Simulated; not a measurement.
Method: DFT PBE, scalar-relativistic, plane waves, PAW. Settings: cutoff 420 eV, Γ-centred meshes spaced at most about 0.3 Å⁻¹, and about 0.25 Å⁻¹ or finer for metals (2π included), Gaussian smearing. No spin polarisation in the final relaxations.

These are static total energies at zero pressure. All come from trial cells, and lower structures may exist.

Question: These unrelaxed guesses for TiGe2 are each relaxed within their symmetry. Order them by the energy at which they end, lowest first.
A.

```
Ti Ge
1.0
     4.36436    0.00000    0.00000
     0.00000    4.36436    0.00000
     0.00000    0.00000    5.48705
Ti Ge
2 4
Direct
  0.00000 0.00000 0.50000
  0.00000 0.00000 0.00000
  0.00000 0.50000 0.16286
  0.50000 0.00000 0.16286
  0.00000 0.50000 0.83714
  0.50000 0.00000 0.83714
```

B.

```
Ti Ge
1.0
     3.46051    0.00000    0.00000
    -1.73025    2.99689    0.00000
     0.00000    0.00000    5.66324
Ti Ge
1 2
Cartesian
  0.0000 0.0000 0.0000
  1.7303 0.9990 4.3159
  0.0000 1.9979 1.3473
```

C.

```
Ti Ge
1.0
     2.85372    0.00000    0.00000
     0.00000    2.85372    0.00000
     0.00000    0.00000    5.91588
Ti Ge
1 2
Direct
  0.00000 0.00000 0.00000
  0.50000 0.50000 0.28432
  0.50000 0.50000 0.71568
```

D.

```
Ti Ge
1.0
     3.90152    0.00000    0.00000
    -1.95076    3.37881    0.00000
     0.00000    0.00000    4.67102
Ti Ge
1 2
Direct
  0.00000 0.00000 0.50000
  0.66667 0.33333 0.89831
  0.33333 0.66667 0.10169
```

Answer: C (ends in P4/mmm, 0 meV/atom), A (ends in P4/mmm, 91 meV/atom), B (ends in P-3m1, 198 meV/atom), D (ends in P6/mmm, 227 meV/atom).

Cells relaxed within their symmetry can be saddle points. The part of the Crystallography Open Database at hand lists TiGe2 in space group No. 70, which no cell shown has. Some structure types and database cells were kept out of the candidates from the start, so a known form may be missing.

Time and hardware: 4 of the runs behind this (PBE cell relaxation; inputs of 3 atoms) took 61 s to 1.8 min of wall time each, on one thread of Arm Neoverse V1. Launch command: `dft run input.yaml --threads 1 --pin off --max-ram 2560MiB --backend cpu --events-out ev --progress --plain --runs-dir out`. The hosts were shared with other jobs. The program was a development build.
